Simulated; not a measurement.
# NiO2 (CdI2 type): other levels of theory at one geometry

The task here is to estimate one member of a computed series from the others.

Method: DFT at several levels, plane waves, PAW.

4 further runs of the same task are left out: 1 for a known fault of the program, 3 that didn't finish. Runs told in other sessions of the task aren't counted.

### The starting structure

The structure is trigonal, space group P-3m1 (No. 164). Conventional cell: a = 2.821 Å, b = 2.821 Å, c = 5.355 Å, α = 90.00°, β = 90.00°, γ = 120.00°. Ni (site symmetry -3m) is surrounded by 6 O at 1.88 Å. O (site symmetry 3m) has 3 Ni at 1.88 Å in its first shell of neighbours.

Structure file:

```
Ni O
1.0
     2.82123    0.00000    0.00000
    -1.41061    2.44326    0.00000
     0.00000    0.00000    5.35451
Ni O
1 2
Direct
  0.00000 0.00000 0.00000
  0.33333 0.66667 0.17592
  0.66667 0.33333 0.82408
```

An earlier run at PBE left this cell at 12.303 Å³/atom and 0.00 GPa (14×14×6 mesh), gap on the mesh 1.14 eV, no moment left.

Levels to run: PBE+SOC, moments along [001]; r²SCAN; PBEsol; LDA. Hardware: 2 threads of Arm Neoverse V2, shared host.

The first run:

File input.yaml:

```yaml
crystal:
  lattice:
    - [2.8212297808, 0.0, 0.0]
    - [-1.4106148904, 2.44325666, 0.0]
    - [0.0, 0.0, 5.3545096257]
  atoms:
    - { symbol: Ni, position: [0.0, 0.0, 0.0], spin: 4.0, spin_axis: [0.0, 0.0, 1.0] }
    - { symbol: O, position: [0.3333333333, 0.6666666667, 0.1759224506] }
    - { symbol: O, position: [0.6666666667, 0.3333333333, 0.8240775494] }
basis:
  ecutwfc: 420
  ecutrho_ratio: 4
kpoints:
  mp_grid: { grid: [14, 14, 6] }
hamiltonian:
  xc: pbe
scf:
  occupations: { method: gaussian, width: 0.05 }
output:
  forces: true
  stress: true
  eigenvalues: true
  populations: true
  dos: { projected: true, de: 0.02 }
  write_density: true
  write_potential: true
  elf: true
  volumetric_format: npy
magnetization:
  noncollinear: true
  spin_orbit: true
```

Started as:

```
$ dft run input.yaml --threads 2 --pin off --max-ram 2662MiB --backend cpu --events-out ev --progress --plain --runs-dir out
```

Steps of the session up to this table: PBE+SOC, moments along [001]; r²SCAN; PBEsol; LDA.

One table of the session follows, with a row left open; its other results are not shown here.

| level | gap on the mesh (eV) | pressure (GPa) |
| --- | --- | --- |
| PBE | 1.14 | 0.0 |
| LDA | 1.00 | -11.4 |
| PBEsol | 1.08 | -6.0 |
| PBE+SOC, moments along [001] | 1.14 | 0.0 |
| r²SCAN | ? | ? |

Estimate the missing values for r²SCAN.

The run gave: gap on the mesh (eV): 1.58; pressure (GPa): -6.8. In the column «gap on the mesh (eV)» it is the highest.

The gap is widest with r²SCAN (1.58 eV) and narrowest with LDA (1.00 eV). Total energies of different levels have different zeros and can't be compared.

Limits of these values: Warnings in the runs' records: seeded moment not kept, stress scf threshold loose, stability check not made, given moment on shells.

Timing: 5 timed runs behind this (inputs of 3 atoms) took 5.1 to 56 s of wall time each (median 25 s), on 2 threads of Arm Neoverse V2. For example: PBEsol single point, 5.1 s; LDA single point, 5.8 s; r2SCAN single point, 25 s; PBE single point with spin-orbit coupling, 56 s. This isn't a like-for-like benchmark. The machines were shared, and the program was a development build.
